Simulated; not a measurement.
Yb$_{3}$In$_{3}$Au$_{3}$Cl: input and output

Input file of the program:

```yaml
crystal:
  lattice:
    - [4.056853, 7.038526, 0.011495]
    - [-4.077828, 7.050636, -0.011003]
    - [0.011754, 0.000148, 4.26527]
  atoms:
    - { symbol: Yb, position: [0.408981, 0.585348, 0.508251] }
    - { symbol: Yb, position: [0.61129, 0.97459, 0.514143] }
    - { symbol: Yb, position: [0.989408, 0.418049, 0.499016] }
    - { symbol: Au, position: [0.999835, 0.974624, 0.506678] }
    - { symbol: Au, position: [0.333431, 0.331969, 0.030571] }
    - { symbol: Au, position: [0.672785, 0.644877, 0.002193] }
    - { symbol: In, position: [0.736598, 0.265948, 0.986052] }
    - { symbol: In, position: [0.254397, 0.998464, 0.972794] }
    - { symbol: In, position: [0.999768, 0.724849, 0.007162] }
    - { symbol: Cl, position: [0.737586, 0.269812, 0.47117] }
kpoints:
  mp_grid: { grid: [3, 3, 4], shift: [0.0, 0.0, 0.0] }
magnetization:
  spin_polarized: false
scf:
  occupations: { method: fermi_dirac }
  lower_state_search: "off"
  max_iter: 200
hamiltonian:
  pseudopotentials: { kind: paw }
  xc: pbe
basis:
  ecutwfc: 420
  fft_grid_basis: typed
output:
  forces: true
  stress: true
  eigenvalues: true
  populations: true
  elf: true
  write_potential: true
  volumetric_format: npy
  dos:
    e_range: [-12, 8]
    de: 0.05
    projected: { site_lists: { Au: [Au], Cl: [Cl], In: [In], Yb: [Yb] } }
checkpoint:
  read: saved_state
```

The run starts from an earlier solution of this cell. 

Output (shortened):

```
SCF iter   1: F=—  Δρ=1.82e-3  dr2=1.15e-2
SCF iter   2: F=—  Δρ=9.28e-4  dr2=3.46e-3
SCF iter   3: F=—  Δρ=1.68e-4  dr2=1.43e-4
SCF iter   4: F=—  Δρ=1.25e-4  dr2=2.97e-5
SCF iter   5: F=—  Δρ=4.53e-5  dr2=6.31e-6
SCF iter   6: F=—  Δρ=1.58e-5  dr2=1.32e-6
SCF iter   7: F=—  Δρ=1.29e-5  dr2=6.12e-7
SCF iter   8: F=-98707.5242 eV  Δρ=6.73e-6  dr2=9.23e-8
Free energy (F): -98707.5242 eV
Harris-Foulkes:  -98707.5242 eV  (|F-HF|=1.24e-7)
Internal energy: -98707.1438 eV  (E = F + TS)
E sigma→0 (E₀):  -98707.3340 eV
Entropy (-TS):   -0.3804 eV (-38.036 meV/atom)
Fermi energy:    13.0205 eV
--- Per-component energies (eV) ---
  E_band       = -869.7303
  E_kinetic    = 3777.9748
  E_local      = -28700.0938  (includes V_loc(G=0)·N_el)
  E_nonlocal   = 2992.9615
  E_hartree    = 12276.6973
  E_xc         = -1934.3724
  E_vxc        = -1865.3182  (∫ρ·V_xc dr)
  E_paw        = -64297.9903  (= ΣΔE_a)
  E_vpaw       = -1628.6416  (= ΣTr[D̂ρ^β])
  E_aug_tail   = 0.0044  (compensation charges beyond the density's cutoff)
  E_ewald      = -22822.3253
  E_smearing   = -0.3804  (= −TS)
--- Stress (GPa, compression-positive) ---
        2.3457      -0.7314       0.5211
       -0.7314      -3.1311       0.0739
        0.5211       0.0739      19.7494
  P = ⅓ Tr σ = 6.3213 GPa (63.213 kbar)
```

Origin: a cell with a point defect, so it need not be a known compound. Caveats: no spin polarisation, so a magnetic state may lie lower; the k mesh is coarse if the cell is a metal; atoms or cell far from equilibrium; f levels without a U or exact exchange are poorly placed.

Timing: the run behind this (10 atoms in its input) took 89 s (wall time) on 2 threads (processor not recorded). The program was a development build.
